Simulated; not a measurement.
A crystal relaxed with r2SCAN in a PAW code has space group Pnc2 (No. 30) and a = 5.220 Å, b = 4.858 Å, c = 5.709 Å.

| atom | site | x | y | z |
| --- | --- | --- | --- | --- |
| Hf | 2a | 0.0000 | 0.0000 | 0.6835 |
| Xx | 2b | 0.5000 | 0.5000 | 0.8297 |
| O | 4c | 0.1726 | 0.2803 | 0.8906 |
| O | 4c | 0.3262 | 0.7676 | 0.6028 |

r2SCAN gives a direct gap of 3.74 eV at Γ. The HSE06 gap is direct at Γ: 4.80 eV. Meshes: r2SCAN 6×6×4, HSE06 4×4×4. r2SCAN's ε∞ is 4.4, 4.3 and 4.1 along x, y and z.

**Question.** Which element is Xx?
A. Sn
B. Si
C. C
D. Ti

**Answer.** A. Xx is Sn: HfSnO4 on the sites of monoclinic HfO2 (relaxed group Pnc2). Hf has 6 O at 2.02–2.18 Å; Sn has 6 O at 2.04–2.13 Å; O has 2 Hf at 2.02–2.18 Å and 1 Sn at 2.04 Å; O has 2 Sn at 2.05–2.13 Å and 1 Hf at 2.09 Å.

(Calculated; spin-unpolarised; the phase may be known or hypothetical.)

Spin-orbit coupling is left out, which matters wherever the heavy atoms make up the band edges.

The meshes of the hybrids are coarse, so their gaps aren't converged to the digits shown.

For a response run the program warns that the ground state's bands aren't all converged, so ε∞ carries an extra error.

Timing: 7 timed runs behind this (inputs of 12 atoms) took 8.4 s to 4.7 min of wall time each (median 1.9 min), on one NVIDIA H100 GPU, with 2 threads of AMD EPYC 7R13 (Zen 3). Of these: r2SCAN single point, 8.4 s; r2SCAN relaxation, 40 s; HSE06 single point, 2 min. This isn't a like-for-like benchmark. The hosts were shared, so the times are rough. The program was a development build.
